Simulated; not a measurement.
A single-point calculation of InGa3N4 as one 8-atom ordering (R3m) on the zincblende lattice with a PAW code, at the level r2SCAN. Cell and atoms come from a relaxation with r2SCAN.

input.yaml:
```yaml
crystal:
  lattice:
    - [1.6316718802, 0.9420461993, 10.7459637884]
    - [-1.6316718802, 0.9420461993, 10.7459637884]
    - [0.0, -1.8840923986, 10.7459637884]
  atoms:
    - { symbol: Ga, position: [0.9966840778, -0.0033159222, -0.0033159222] }
    - { symbol: Ga, position: [0.2503029764, 0.2503029764, 0.2503029764] }
    - { symbol: Ga, position: [0.5038372653, 0.5038372653, 0.5038372653] }
    - { symbol: In, position: [0.7504677569, 0.7504677569, 0.7504677569] }
    - { symbol: "N", position: [0.3105737452, 0.3105737452, 0.3105737452] }
    - { symbol: "N", position: [0.5641521034, 0.5641521034, 0.5641521034] }
    - { symbol: "N", position: [0.8178180728, 0.8178180728, 0.8178180728] }
    - { symbol: "N", position: [0.0561640021, 0.0561640021, 0.0561640021] }
kpoints:
  mp_grid: { grid: [10, 10, 10] }
  band_path:
    path:
      - [0.0, 0.0, 0.0]
      - [-0.5, -0.5, -0.5]
      - [-0.5, -0.1717901154, -0.8282098846]
      - [-0.1717901154, 0.1717901154, -0.5]
      - [0.0, 0.0, -0.5]
      - [0.0, 0.3358950577, -0.3358950577]
      - [-0.3358950577, 0.0, -0.6641049423]
      - [-0.5, 0.0, -0.5]
    npoints: 1
hamiltonian:
  xc: r2scan
scf:
  occupations: { method: fixed }
  n_extra_bands: 6
output:
  forces: true
  stress: true
  eigenvalues: true
```

Command: `dft run input.yaml --threads 4 --pin off --max-ram 6451MiB --backend cpu --events-out ev --progress --plain --runs-dir out`. It took 35 s on 4 threads of Arm Neoverse V1 (shared host); peak host memory 0.83 GiB.

What the program printed (shortened):
```
Pseudopotential: Ga, paw, valence charge 13, recommended cutoff 500 eV (meta_gga)
Pseudopotential: In, paw, valence charge 13, recommended cutoff 500 eV (meta_gga)
Pseudopotential: N, paw, valence charge 5, recommended cutoff 500 eV (meta_gga)
Functional definition: r2SCAN
Crystal: 8 atoms, lattice volume = 99.106 Å³
Basis set: ecut = 500 eV, 2475 PW (Γ), FFT grids on a1−a3, a2−a3, a3
Bands: 42, of which v1, the nominal top of the filled ones, is band 36 counted from 1 (35 counted from 0)
Symmetry: 6 space group operations
Space group: R3m (ITA 160)
k-points: 116 of 1000 (time reversal used)
SCF iter   1: HF=-18525.306478 eV  Δρ=1.16e-2  dr2=6.82e-2
SCF iter   2: HF=-18525.419822 eV  Δρ=5.60e-3  dr2=2.10e-2
SCF iter   3: HF=-18525.418486 eV  Δρ=3.30e-3  dr2=5.11e-3
SCF iter   4: HF=-18525.418498 eV  Δρ=3.57e-4  dr2=1.08e-4
SCF iter   5: HF=-18525.418546 eV  Δρ=1.64e-4  dr2=2.30e-5
SCF iter   6: HF=-18525.418552 eV  Δρ=7.04e-5  dr2=5.14e-6
SCF iter   7: HF=-18525.418552 eV  Δρ=1.50e-5  dr2=2.27e-7
SCF iter   8: HF=-18525.418552 eV  Δρ=6.87e-6  dr2=4.85e-8
SCF 1 converged in 8 iterations: F = -18525.418552 eV  dr2 = 4.85e-8
SCF converged after 8 iterations
Free energy (F): -18525.418552 eV
Fermi energy:    9.736107 eV
--- Per-component energies (eV) ---
  E_band       = -58.037673
  E_kinetic    = 1114.428839
  E_local      = -7232.047161
  E_nonlocal   = 1844.782152
  E_hartree    = 3247.115380
  E_xc         = -624.198445
  E_vxc        = -619.687014
  E_paw        = -10728.927771
  E_vpaw       = -1695.303936
  E_vtau       = 35.555499
  E_ewald      = -6145.459583
  E_core_change = -1.111922
--- Forces (eV/Å), atoms counted from 1 ---
  atom   1  Ga      0.00000      0.00000      0.00178
  atom   2  Ga      0.00000      0.00000      0.00168
  atom   3  Ga      0.00000      0.00000      0.00207
  atom   4  In      0.00000      0.00000      0.00260
  atom   5  N       0.00000      0.00000    -0.00202
  atom   6  N       0.00000      0.00000    -0.00164
  atom   7  N       0.00000      0.00000    -0.00216
  atom   8  N       0.00000      0.00000    -0.00231
--- Stress (GPa, compression-positive) ---
       -0.001224       0.000000       0.000000
        0.000000      -0.001224       0.000000
        0.000000       0.000000      -0.010382
  P = ⅓ Tr σ = -0.0043 GPa (-0.043 kbar)
```

Levels at the listed points, from bands.tsv (eV from the Fermi energy, bands near the gap, counted from 0):
```tsv
# k_distance	band_31	band_32	band_33	band_34	band_35	band_36	band_37	band_38	band_39
# fermi_ev = 9.736107
# [0, 0, 0] at k_distance = 0.000000
# [-0.5, -0.5, -0.5] at k_distance = 0.292351
# [-0.5, -0.1717901154, -0.8282098846] at k_distance = 1.556210
# [-0.1717901154, 0.1717901154, -0.5] at k_distance = 1.754084
# [0, 0, -0.5] at k_distance = 2.415607
# [0, 0.3358950577, -0.3358950577] at k_distance = 3.069690
# [-0.3358950577, 0, -0.6641049423] at k_distance = 3.265338
# [-0.5, 0, -0.5] at k_distance = 3.897268
# levels_relative_to = fermi_ev
0.000	-0.734	-0.734	-0.393	0.000	0.000	0.940	3.451	3.727	4.371
0.292	-1.116	-0.651	-0.651	-0.022	-0.022	1.930	2.538	4.122	4.362
1.556	-3.617	-2.539	-2.479	-2.182	-2.126	5.173	5.759	6.069	6.618
1.754	-3.617	-2.539	-2.479	-2.182	-2.126	5.173	5.759	6.069	6.618
2.416	-2.604	-2.176	-2.032	-1.689	-1.121	3.725	4.074	4.832	5.366
3.070	-3.606	-2.610	-2.423	-2.225	-2.075	5.174	5.796	6.016	6.602
3.265	-3.606	-2.610	-2.423	-2.225	-2.075	5.174	5.796	6.016	6.602
3.897	-2.971	-2.361	-1.951	-1.314	-1.020	3.200	4.201	5.054	5.294
```
In order the rows are Γ, T, H₂, H₀, L, S₀, S₂, F.

r2SCAN gives a direct gap of 0.94 eV at Γ. Edges are sought over the mesh and the listed points. The mean stress is close to zero (0.00 GPa).

No spin polarisation and no zero-point or thermal motion; the cell was built from a prototype and may be hypothetical.

Spin-orbit coupling is left out, which matters wherever the heavy atoms make up the band edges.
